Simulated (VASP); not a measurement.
# F (Fm-3m) in VASP: single point with PBE

Aim: the single point of F with PBE.

Everything below comes from runs of VASP 6.6.1. Logs are shortened: lines on timing, memory, paths and dates and some standing lists are left out, and cuts for length are marked.

**1. Starting point**

Symmetry: Fm-3m, No. 225, cubic system. Conventional cell: a = 3.435 Å, b = 3.435 Å, c = 3.435 Å, α = 90.00°, β = 90.00°, γ = 90.00°. Around F (site symmetry m-3m) lie 12 F at 2.43 Å.

The real solid is made of molecules; this cell is a model form.

**2. Single point, PBE**

The input, INCAR:

```
SYSTEM = F
PREC = Accurate
ENCUT = 520
EDIFF = 1E-6
ISMEAR = -1
SIGMA = 0.05
LREAL = .FALSE.
LASPH = .TRUE.
NELM = 100
ALGO = Normal
ISIF = 2
LWAVE = .FALSE.
LCHARG = .FALSE.
GGA = PE
NBANDS = 10
```

The input, KPOINTS:

```
regular mesh
0
G
  16 16 16
  0 0 0
```

The input, POSCAR:

```
F
1.0
    0.0000000000      1.7172876897      1.7172876897
    1.7172876897      0.0000000000      1.7172876897
    1.7172876897      1.7172876897      0.0000000000
F
1
Direct
    0.0000000000      0.0000000000      0.0000000000
```

Potentials or basis: VASP PAW PBE potentials, release 64 (F).

Launch:

```sh
$ cat potpaw_PBE.64/F/POTCAR > POTCAR
$ mpirun -np 1 vasp_std > vasp.out
```

OUTCAR:

```text
SYSTEM = F
   PREC = Accurate
   ENCUT = 520
   EDIFF = 1E-6
   ISMEAR = -1
   LREAL = .FALSE.
   LASPH = .TRUE.
   NELM = 100
   ISIF = 2
   GGA = PE

 ion  position               nearest neighbor table
   1  0.000  0.000  0.000-

  LATTYP: Found a face centered cubic cell.
 ALAT       =     3.4345753794

  Lattice vectors:

 A1 = (   0.0000000000,   1.7172876897,   1.7172876897)
 A2 = (   1.7172876897,   0.0000000000,   1.7172876897)
 A3 = (   1.7172876897,   1.7172876897,   0.0000000000)

Analysis of symmetry for initial positions (statically):
=====================================================================
 Subroutine PRICEL returns:
 Original cell was already a primitive cell.

 Routine SETGRP: Setting up the symmetry group for a
 face centered cubic supercell.

 Subroutine GETGRP returns: Found 48 space group operations
 (whereof 48 operations were pure point group operations)
 out of a pool of 48 trial point group operations.

The static configuration has the point symmetry O_h .

Analysis of symmetry for dynamics (positions and initial velocities):
=====================================================================
 Subroutine PRICEL returns:
 Original cell was already a primitive cell.

 Routine SETGRP: Setting up the symmetry group for a
 face centered cubic supercell.

 Subroutine GETGRP returns: Found 48 space group operations
 (whereof 48 operations were pure point group operations)
 out of a pool of 48 trial point group operations.

The dynamic configuration has the point symmetry O_h .

 Subroutine INISYM returns: Found 48 space group operations
 (whereof 48 operations are pure point group operations),
 and found     1 'primitive' translations

----------------------------------------------------------------------------------------

                                     Primitive cell

  volume of cell :      10.1288

  direct lattice vectors                    reciprocal lattice vectors
     0.000000000  1.717287690  1.717287690    -0.291156807  0.291156807  0.291156807
     1.717287690  0.000000000  1.717287690     0.291156807 -0.291156807  0.291156807
     1.717287690  1.717287690  0.000000000     0.291156807  0.291156807 -0.291156807

  length of vectors
     2.428611541  2.428611541  2.428611541     0.504298382  0.504298382  0.504298382

  position of ions in fractional coordinates (direct lattice)
     0.000000000  0.000000000  0.000000000

  ion indices of the primitive-cell ions
   primitive index   ion index
                 1           1

----------------------------------------------------------------------------------------

 KPOINTS: regular mesh

Automatic generation of k-mesh.
 Grid dimensions read from file:
 generate k-points for:   16   16   16

 Generating k-lattice:

  Cartesian coordinates                     Fractional coordinates (reciprocal lattice)
    -0.018197300  0.018197300  0.018197300     0.062500000  0.000000000  0.000000000
     0.018197300 -0.018197300  0.018197300     0.000000000  0.062500000  0.000000000
     0.018197300  0.018197300 -0.018197300     0.000000000  0.000000000  0.062500000

  Length of vectors
     0.031518649  0.031518649  0.031518649

  Shift w.r.t. Gamma in fractional coordinates (k-lattice)
     0.000000000  0.000000000  0.000000000

 Subroutine IBZKPT returns following result:
 ===========================================

 Found    145 irreducible k-points:

 Following reciprocal coordinates:
            Coordinates               Weight
  0.000000  0.000000  0.000000      1.000000
  0.062500  0.000000  0.000000      8.000000
  0.125000  0.000000  0.000000      8.000000
  0.187500  0.000000  0.000000      8.000000
  0.250000  0.000000  0.000000      8.000000
  0.312500  0.000000  0.000000      8.000000
[... 16 lines left out ...]
 -0.125000  0.062500  0.000000     24.000000
 -0.062500  0.062500  0.000000     12.000000
 [... further k-points ...]
   k-points           NKPTS =    145   k-points in BZ     NKDIM =    145   number of bands    NBANDS=     10
   number of dos      NEDOS =    301   number of ions     NIONS =      1
   total plane-waves  NPLWV =   5832
   dimension x,y,z NGX =    18 NGY =   18 NGZ =   18
   dimension x,y,z NGXF=    36 NGYF=   36 NGZF=   36
   ions per type =               1
   NGX,Y,Z   is equivalent  to a cutoff of  12.32, 12.32, 12.32 a.u.
   NGXF,Y,Z  is equivalent  to a cutoff of  24.64, 24.64, 24.64 a.u.
 SYSTEM =  F
   PREC   = accura    normal or accurate (medium, high low for compatibility)
   ISTART =      0    job   : 0-new  1-cont  2-samecut
   ICHARG =      2    charge: 1-file 2-atom 10-const
   ISPIN  =      1    spin polarized calculation?
   LNONCOLLINEAR =      F non collinear calculations
   LSORBIT =      F    spin-orbit coupling
   LASPH  =      T    aspherical Exc in radial PAW
   ENCUT  =  520.0 eV  38.22 Ry    6.18 a.u.   4.52  4.52  4.52*2*pi/ulx,y,z
   NELM   =    100;   NELMIN=  2; NELMDL= -5     # of ELM steps
   EDIFF  = 0.1E-05   stopping-criterion for ELM
   LREAL  =      F    real-space projection
   EDIFFG = 0.1E-04   stopping-criterion for IOM
   NSW    =      0    number of steps for IOM
   IBRION =     -1    ionic relax: 0-MD 1-quasi-New 2-CG
   NFREE  =      0    steps in history (QN), initial steepest desc. (CG)
   ISIF   =      2    stress and relaxation
   ISYM   =      2    0-nonsym 1-usesym 2-fastsym
   POTIM  = 0.5000    time-step for ionic-motion
   TEBEG  =    0.0;   TEEND  =   0.0 temperature during run
   PSTRESS=    0.0 pullay stress
   NELECT =       7.0000    total number of electrons
   NUPDOWN=      -1.0000    fix difference up-down
   EMIN   =  10.00;   EMAX   =-10.00  energy-range for DOS
   EFERMI =   0.00;   METHOD = LEGACY
   ISMEAR =    -1;   SIGMA  =   0.05  broadening in eV -4-tet -1-fermi 0-gaus
   EFERMI_NEDOS =   21; number of points for ismear=-14 and -15
   IALGO  =     38    algorithm
   IMIX   =      4    mixing-type and parameters
     AMIX     =   0.40;   BMIX     =  1.00
     AMIX_MAG =   1.60;   BMIX_MAG =  1.00
  volume/ion in A,a.u.               =      10.13        68.35
  Fermi-wavevector in a.u.,A,eV,Ry     =   1.447397  2.735184 28.503651  2.094959
  Thomas-Fermi vector in A             =   2.565357
   LORBIT       =      0    0 simple, 1 ext, 2 COOP (PROOUT), +10 PAW based schemes
   GGA     = PE    functional components
   LHFCALC =     F    Hartree Fock is set to
   AEXX    =    0.0000 exact exchange contribution
   IVDW    =     0    specifies the selected vdW correction
   LEPSILON=     F    determine dielectric tensor
   LRPA    =     F    only Hartree local field effects (RPA)
 non-spin polarized calculation
  energy-cutoff  :      520.00
  volume of cell :       10.13
 maximum number of plane-waves:       290
   NGX =  9   NGY =  9   NGZ =  9

 number of electron       7.0000002 magnetization

 Free energy of the ion-electron system (eV)
  ---------------------------------------------------
  ext. energy  EPLUGINS =         0.00000000
  ---------------------------------------------------
  free energy    TOTEN  =        -0.77929320 eV

  energy without entropy =       -0.75612511  energy(sigma->0) =       -0.76770915

 E-fermi :  -3.5269     XC(G=0): -10.3024

 val. band max:       -3.5279522072   @ k =   0.3750   0.1250   0.0000
 cond. band min:      -3.5244439382   @ k =  -0.3750   0.0625   0.0000
 fundamental gap:      0.0035082690
 Fermi energy:        -3.5269486801

 k-point     1 :       0.0000    0.0000    0.0000
  band No.  band energies     occupation
      1     -25.1688      2.00000
      2      -2.9949      0.00005
      3      -2.9949      0.00005
      4      -2.9949      0.00005
      5      10.2476      0.00000
      6      31.6579      0.00000
      7      31.6579      0.00000
      8      31.6579      0.00000
      9      35.6073      0.00000
     10      41.8295      0.00000

 k-point     2 :       0.0625    0.0000    0.0000
  band No.  band energies     occupation
      1     -25.1161      2.00000
      2      -3.1876      0.00225
      3      -3.0109      0.00007
      4      -3.0109      0.00007
      5      10.4670      0.00000
      6      30.2192      0.00000
      7      31.7305      0.00000
      8      31.7305      0.00000
      9      36.9980      0.00000
     10      39.8215      0.00000

 k-point     3 :       0.1250    0.0000    0.0000
  band No.  band energies     occupation
      1     -24.9642      2.00000
      2      -3.7175      1.95674
      3      -3.0561      0.00016
      4      -3.0561      0.00016
      5      11.0777      0.00000
      6      27.9132      0.00000
      7      31.8574      0.00000
      8      31.8574      0.00000
      9      37.7167      0.00000
     10      38.3227      0.00000

 k-point     4 :       0.1875    0.0000    0.0000
  band No.  band energies     occupation
      1     -24.7292      2.00000
      2      -4.4693      2.00000
      3      -3.1231      0.00062
      4      -3.1231      0.00062
      5      11.9699      0.00000
      6      25.6952      0.00000
      7      31.7796      0.00000
      8      31.7797      0.00000
      9      36.5962      0.00000
     10      37.6652      0.00000

 k-point     5 :       0.2500    0.0000    0.0000
  band No.  band energies     occupation
      1     -24.4380      2.00000
      2      -5.3117      2.00000
      3      -3.2008      0.00293
      4      -3.2008      0.00293
      5      13.0279      0.00000
      6      23.7027      0.00000
      7      31.3229      0.00000
      8      31.3229      0.00000
      9      35.5017      0.00000
     10      38.0174      0.00000

 k-point     6 :       0.3125    0.0000    0.0000
  band No.  band energies     occupation
      1     -24.1295      2.00000
      2      -6.1229      2.00000
      3      -3.2772      0.01344
      4      -3.2772      0.01344
      5      14.1578      0.00000
      6      21.9547      0.00000
      7      30.6730      0.00000
      8      30.6730      0.00000
      9      34.7269      0.00000
     10      39.1445      0.00000
[... 183 lines left out ...]
 k-point    21 :      -0.2500    0.0625    0.0000
  band No.  band energies     occupation
      1     -24.2991      2.00000
      2      -5.5894      2.00000
      3      -3.4041      0.15779
      4      -3.1781      0.00187
      5      13.5305      0.00000
      6      23.1104      0.00000
      7      29.5411      0.00000
      8      31.5261      0.00000
      9      36.6720      0.00000
     10      36.7724      0.00000

 k-point    22 :      -0.1875    0.0625    0.0000
  band No.  band energies     occupation
      1     -24.5973      2.00000
      2      -4.7786      2.00000
      3      -3.3096      0.02556
      4      -3.1002      0.00039
      5      12.4546      0.00000
      6      24.9536      0.00000
      7      30.2205      0.00000
      8      32.2830      0.00000
      9      35.8655      0.00000
     10      37.2121      0.00000

 k-point    23 :      -0.1250    0.0625    0.0000
  band No.  band energies     occupation
      1     -24.8511      2.00000
      2      -4.0231      1.99990
      3      -3.2062      0.00327
      4      -3.0404      0.00012
      5      11.5140      0.00000
      6      26.9488      0.00000
      7      30.8516      0.00000
      8      32.4097      0.00000
      9      36.2339      0.00000
     10      37.7620      0.00000

 k-point    24 :      -0.0625    0.0625    0.0000
  band No.  band energies     occupation
      1     -25.0305      2.00000
      2      -3.4551      0.38399
      3      -3.1007      0.00040
      4      -3.0088      0.00006
      5      10.8147      0.00000
      6      28.8990      0.00000
      7      31.3520      0.00000
      8      32.0474      0.00000
      9      37.7425      0.00000
     10      38.4163      0.00000

 [... further k-points ...]

------------------------ aborting loop because EDIFF is reached ----------------------------------------

  FORCE on cell =-STRESS in cart. coord.  units (eV):
  Direction    XX          YY          ZZ          XY          YZ          ZX
  --------------------------------------------------------------------------------------
  -------------------------------------------------------------------------------------
  Total       -0.0407459     -0.0407459     -0.0407459     -0.0000000      0.0000000      0.0000000
  in kB       -6.4451827     -6.4451827     -6.4451827     -0.0000000      0.0000000      0.0000000
  external PRESSURE =      -6.4451827 kB  Pullay stress =       0.0000000 kB

 VOLUME and BASIS-vectors are now :
 -----------------------------------------------------------------------------
  energy-cutoff  :      520.00
  volume of cell :       10.13
      direct lattice vectors                 reciprocal lattice vectors
     0.000000000  1.717287690  1.717287690    -0.291156807  0.291156807  0.291156807
     1.717287690  0.000000000  1.717287690     0.291156807 -0.291156807  0.291156807
     1.717287690  1.717287690  0.000000000     0.291156807  0.291156807 -0.291156807

 POSITION                                       TOTAL-FORCE (eV/Angst)
 -----------------------------------------------------------------------------------
      0.00000      0.00000      0.00000         0.000000      0.000000      0.000000
 -----------------------------------------------------------------------------------
    total drift:                                0.000000     -0.000000      0.000000

  FREE ENERGIE OF THE ION-ELECTRON SYSTEM (eV)
  ---------------------------------------------------
  free  energy   TOTEN  =        -0.7792931956 eV

  energy  without entropy=       -0.7561251117  energy(sigma->0) =       -0.76770915
```

Wall time 5.5 s (1 thread of AMD EPYC 9R45 (Zen 5), shared host); peak memory 0.09 GiB.

Results:

```
Free energy            : -0.7793 eV
Pressure               : -0.6 GPa
Band gap on the k mesh : none (metal or under the smearing width)
```

Caveat: an odd number of electrons without spin polarisation forces a metal; a magnetic or distorted state may lie lower.
